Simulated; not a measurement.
CuCl in the wurtzite structure, relaxed with r2SCAN. The symmetry is P6_3mc (No. 186, hexagonal); a = 3.763 Å, c = 6.269 Å in the conventional setting, 19.22 Å³ an atom. Around Cu lie 4 Cl at 2.30–2.33 Å; around Cl lie 4 Cu at 2.30–2.33 Å.

The axes x, y and z are those of this cell:
```
Cu Cl
1.0
     3.76305    0.00000    0.00000
    -1.88152    3.25890    0.00000
     0.00000    0.00000    6.26916
Cu Cl
2 2
Direct
  0.33333 0.66667 0.00412
  0.66667 0.33333 0.50412
  0.33333 0.66667 0.37088
  0.66667 0.33333 0.87088
```

Unstrained: PBE gives a direct gap of 0.635 eV at Γ. The r2SCAN gap is direct at Γ: 1.012 eV. HSE06 gives a direct gap of 2.453 eV at Γ. Meshes: PBE 12×12×4, r2SCAN 12×12×4, HSE06 6×6×4. Strains are changes of length per length, and xy shears are angles. After each strain the atoms were relaxed again with r2SCAN within the symmetry that the strain leaves, so tilts or polar shifts that break it weren't tested; points keep the names that they have in the unstrained zone. Note: simulated data, non-magnetic, for a generated structure that need not be the stable one.

Q: Estimate what xy shear, engineering strain (angle) -5.5 % does to the gap.

A: PBE: the gap goes from 0.635 to 0.637 eV (+0.002 eV); with PBE the top three valence levels at Γ, grouped 2+1 from the top over 47 meV, become 1+1+1 over 36 meV.

Q: Apply biaxial -5.96 % in x and y, z held. How far does the gap move, against the unstrained cell?

A: PBE: the gap goes from 0.635 to 0.965 eV (+0.330 eV); with r2SCAN the top three valence levels at Γ, grouped 2+1 from the top over 45 meV, become 2+1 over 67 meV. r2SCAN: the gap goes from 1.012 to 1.365 eV (+0.353 eV). HSE06: the gap goes from 2.453 to 2.681 eV (+0.228 eV). The r2SCAN energy rises by 55.2 meV an atom.

The meshes of the hybrids are coarse, so their gaps aren't converged to the digits shown.

The splittings at Γ are without spin-orbit coupling, which regroups them where it is of like size or larger.

Wall-clock times with 4 atoms in the input: PBE single point (3 runs), 3.1 to 12 s each; r2SCAN single point (2 runs), 7 to 17 s each; HSE06 single point (2 runs), 51 s to 4.1 min each. They ran on 4 threads of Arm Neoverse V2 or Intel Xeon at 2.5 GHz (Skylake/Cascade Lake). Launch command of the longest: `dft run input.yaml --threads 4 --pin off --max-ram 4608MiB --backend cpu --events-out ev --progress --plain --runs-dir out`. The times give a sense of scale, and aren't a controlled comparison. The hosts were shared, and the program was a development build.
